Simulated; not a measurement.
Level of theory: DFT PBE, scalar-relativistic, plane waves, PAW. Settings: cutoff 420 eV, Γ-centred meshes spaced at most about 0.3 Å⁻¹, and about 0.25 Å⁻¹ or finer for metals (2π included), Gaussian smearing. No spin polarisation.

Each guess is relaxed in cell and atoms at zero pressure, on a coarse mesh first where it starts far from rest and then on a converged one. The steps can't lower the symmetry of the start, but it can rise. Energies are static (0 K, no zero-point motion).

Two unrelaxed guesses for Y₂Be₂N:

A.

```xyz
5
Lattice="-1.9120 2.5133 3.7967 1.9120 -2.5133 3.7967 1.9120 2.5133 -3.7967" Properties=species:S:1:pos:R:3 pbc="T T T"
Y     0.0000    2.5133    1.5384
Y     1.9120    0.0000    2.2584
Be    0.0000    1.0543    3.7967
Be    1.9120    1.4590    0.0000
N     0.0000    0.0000    0.0000
```

B.

```xyz
5
Lattice="1.7471 -6.4418 0.0000 1.7471 6.4418 0.0000 0.0000 0.0000 3.3524" Properties=species:S:1:pos:R:3 pbc="T T T"
Y     1.7471    1.7766    1.6762
Y     1.7471   -1.7766    1.6762
Be    1.7471    3.8692    0.0000
Be    1.7471   -3.8692    0.0000
N     0.0000    0.0000    0.0000
```

Question: Do they relax into the same structure? If not, which is lower?

Answer: No. A ends lower, by 110 meV/atom. A: Immm at 14.6 Å³/atom → Immm at 15.6 Å³/atom; B: Cmmm at 15.1 Å³/atom → Cmmm at 15.4 Å³/atom. Counting Be or Y atoms around N (for each partner element, those within 1.25 times its shortest distance or 1.15 times the sum of covalent radii, where it is the nearest in units of that sum or under 1.3; a plus sign parts groups by distance over the sum of covalent radii), the end of A has N 8+4 and the end of B has N 8. End of A. Conventional cell: a = 2.834 Å, b = 6.423 Å, c = 8.544 Å. Around Y lie 2 Be at 2.82 Å, 2 Y at 2.83 Å, 2 N at 2.96 Å, 4 Be at 3.05 Å, 1 Y at 3.35 Å, 2 N at 3.62 Å and 4 Y at 3.63 Å; around Be lie 2 N at 1.79 Å, 1 Be at 2.19 Å, 2 Y at 2.82 Å, 2 Be at 2.83 Å and 4 Y at 3.05 Å; around N lie 4 Be at 1.79 Å, 2 N at 2.83 Å, 4 Y at 2.96 Å and 4 Y at 3.62 Å. End of B. Conventional cell: a = 3.276 Å, b = 15.213 Å, c = 3.094 Å. Around Y lie 4 N at 2.68 Å, 4 Be at 2.90 Å, 1 Y at 2.90 Å, 2 Y at 3.09 Å, 2 Be at 3.27 Å and 2 Y at 3.28 Å; Be is surrounded by 2 Be at 1.95 Å, 4 Y at 2.90 Å, 2 Be at 3.09 Å, 1 N at 3.27 Å, 2 Y at 3.27 Å and 2 Be at 3.28 Å; N has 8 Y at 2.68 Å, 4 N at 3.09–3.28 Å and 2 Be at 3.27 Å.

Ends held by symmetry can be saddle points. Neither end is the lowest form computed: that has space group I4/mmm (No. 139) and lies 0.56 eV/atom below the better end. A magnetic state wasn't ruled out in cells without spin, among them Immm, Cmmm. Some structure types and database cells were kept out of the candidates from the start, so a known form may be missing.
